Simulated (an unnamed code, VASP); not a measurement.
# MoH4 in VASP and in the unnamed code

The input INCAR:

```
SYSTEM = MoH4
  PREC = Accurate
  ENCUT = 600
  EDIFF = 1E-6
  ISMEAR = 0
  SIGMA = 0.1
  LREAL = .FALSE.
  LASPH = .TRUE.
  NELM = 100
  ALGO = Normal
  ISIF = 3
  LWAVE = .FALSE.
  LCHARG = .FALSE.
  GGA = PE
  IBRION = 2
  NSW = 90
  EDIFFG = -0.04
```

File KPOINTS:

```
regular mesh
0
G
  6 6 4
  0 0 0
```

File POSCAR:

```
MoH4
1.0
    2.9696202500      0.0000000000      0.0000000000
   -1.4848101300      2.5717665800      0.0000000000
    0.0000000000      0.0000000000      6.4143797500
H Mo
4 1
Direct
    0.3333333300      0.6666666700      0.2500000000
    0.3333333300      0.6666666700      0.7500000000
    0.6666666700      0.3333333300      0.2500000000
    0.6666666700      0.3333333300      0.7500000000
    0.0000000000      0.0000000000      0.0000000000
```

Input for the unnamed code:

```yaml
crystal:
  lattice:
    - [2.96962025, 0.0, 0.0]
    - [-1.48481013, 2.57176658, 0.0]
    - [0.0, 0.0, 6.41437975]
  atoms:
    - { symbol: H, position: [0.33333333, 0.66666667, 0.25] }
    - { symbol: H, position: [0.33333333, 0.66666667, 0.75] }
    - { symbol: H, position: [0.66666667, 0.33333333, 0.25] }
    - { symbol: H, position: [0.66666667, 0.33333333, 0.75] }
    - { symbol: Mo, position: [0.0, 0.0, 0.0] }
basis:
  ecutwfc: 420
kpoints:
  mp_grid: { grid: [6, 6, 4] }
hamiltonian:
  xc: pbe
scf:
  occupations: { method: gaussian, width: 0.1 }
  lower_state_search: "off"
output:
  forces: true
  stress: true
  eigenvalues: true
relax:
  adjacent_minimum: "off"
  f_tol: 0.04
  max_steps: 70
  cell: { stress_tol: 0.4 }
```

Change from the starting cell: ordered vacancies on the cation sites of aluminium diboride (P6/mmm, No. 191).

Alike in both runs: task relaxation of cell and atoms; functional PBE; k mesh 6 × 6 × 4; occupations gaussian, width 0.1 eV; no spin polarisation.

```csv
,VASP,unnamed code
version,VASP 6.6.1,unnamed code
potentials or method,"VASP PAW PBE potentials, release 64 (H, Mo_sv)","scalar-relativistic, plane waves, PAW"
plane-wave cutoff (eV),600,420
valence electrons in the cell,18,18
```

```tsv
	VASP	unnamed code	unnamed code less VASP
gap on the k mesh at the Fermi level, each at its own relaxed structure (eV)	none	none	-
relaxed volume (Å³/atom)	7.26	8.02	+0.758
relaxed cell length with the largest relative difference (Å)	5.145	5.697	+0.5526
energy change over the relaxation (meV/atom)	-411	-413	-2.3
```

A gap of «none» marks a metal or a gap that the smearing closes. One of these differences is far larger than is usual between the two programs; its cause wasn't traced.

Caveats: the k mesh is coarse (spacing up to 0.41 Å⁻¹), so the values aren't converged; the volume moved by over 15 % (VASP).

How long it took:

|  | VASP | unnamed code |
| --- | --- | --- |
| wall time | not given | 5.2 s |
| run on | 1 core | 1 thread |
| processor | AMD EPYC 7R43 (Zen 3) | Intel Xeon Platinum 8488C (Sapphire Rapids) |
| launch command | `mpirun -np 1 vasp_std > vasp.out` | `dft run input.yaml --threads 1 --pin off --max-ram 2048MiB --backend cpu --events-out ev --progress --plain --runs-dir out` |

Each run was timed once on a host shared with other jobs, which can slow it. The unnamed code's time covers its whole relaxation, of 7 steps. The unnamed code was a development build.
